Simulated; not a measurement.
Level of theory: DFT PBE, scalar-relativistic, plane waves, PAW. All cells share a 420 eV cutoff and Γ-centred k meshes spaced at most about 0.3 Å⁻¹ (about 0.25 or finer for metals, 2π included). No spin polarisation.

Each guess is relaxed in cell and atoms at zero pressure, on a coarse mesh first where it starts far from rest and then on a converged one. The steps can't lower the symmetry of the start, but it can rise. Energies are static (0 K, no zero-point motion).

Two unrelaxed guesses for Hf₂AlN₃:

A.

```xyz
12
Lattice="3.3676 0.0000 0.0000 -1.6838 2.9164 0.0000 0.0000 0.0000 17.4621" Properties=species:S:1:pos:R:3 pbc="T T T"
Hf    1.6838    0.9721    1.4551
Hf    1.6838    0.9721    7.2759
Hf    0.0000    1.9443   16.0070
Hf    0.0000    1.9443   10.1862
Al    1.6838    0.9721   13.0966
Al    0.0000    1.9443    4.3655
N     0.0000    0.0000   14.5517
N     0.0000    0.0000    2.9104
N     0.0000    0.0000    8.7311
N     0.0000    0.0000    0.0000
N     0.0000    0.0000    5.8207
N     0.0000    0.0000   11.6415
```

B.

```xyz
6
Lattice="3.4320 0.0000 0.0000 -1.7160 2.9722 0.0000 0.0000 0.0000 8.4066" Properties=species:S:1:pos:R:3 pbc="T T T"
Hf    0.0000    1.9815    1.4011
Hf    1.7160    0.9907    7.0055
Al    0.0000    0.0000    4.2033
N     1.7160    0.9907    2.8022
N     0.0000    1.9815    5.6044
N     0.0000    0.0000    0.0000
```

Problem. Do they relax into the same structure? If not, which is lower?

Solution. No. B ends lower, by 163 meV/atom. A: P6_3/mmc at 14.3 Å³/atom → P6_3/mmc at 11.0 Å³/atom; B: P-3m1 at 14.3 Å³/atom → P-3m1 at 10.8 Å³/atom. Counting N atoms around Al and Hf (those within 1.25 times the shortest such distance or 1.15 times the sum of covalent radii), the end of A and the end of B both have Hf 6, Al 6. End of A. Conventional cell: a = 3.071 Å, c = 16.145 Å. Hf has 6 N at 2.23–2.29 Å, 9 Hf at 3.07–3.23 Å and 3 Al at 3.22 Å; around Al lie 6 N at 2.17 Å, 6 Al at 3.07 Å and 6 Hf at 3.22 Å; around N on a site of symmetry 3m lie 3 Al at 2.17 Å, 3 Hf at 2.29 Å and 1 N at 2.49 Å; 1 more site not described. End of B. Conventional cell: a = 3.109 Å, c = 7.741 Å. Around Hf lie 6 N at 2.21–2.31 Å, 9 Hf at 3.11–3.15 Å and 3 Al at 3.14 Å; Al has 6 N at 2.12 Å, 6 Al at 3.11 Å and 6 Hf at 3.14 Å; around N on a site of symmetry 3m lie 3 Al at 2.12 Å and 3 Hf at 2.31 Å; 1 more site not described.

Ends held by symmetry can be saddle points. Spin–orbit coupling, which can matter for Hf, is left out.
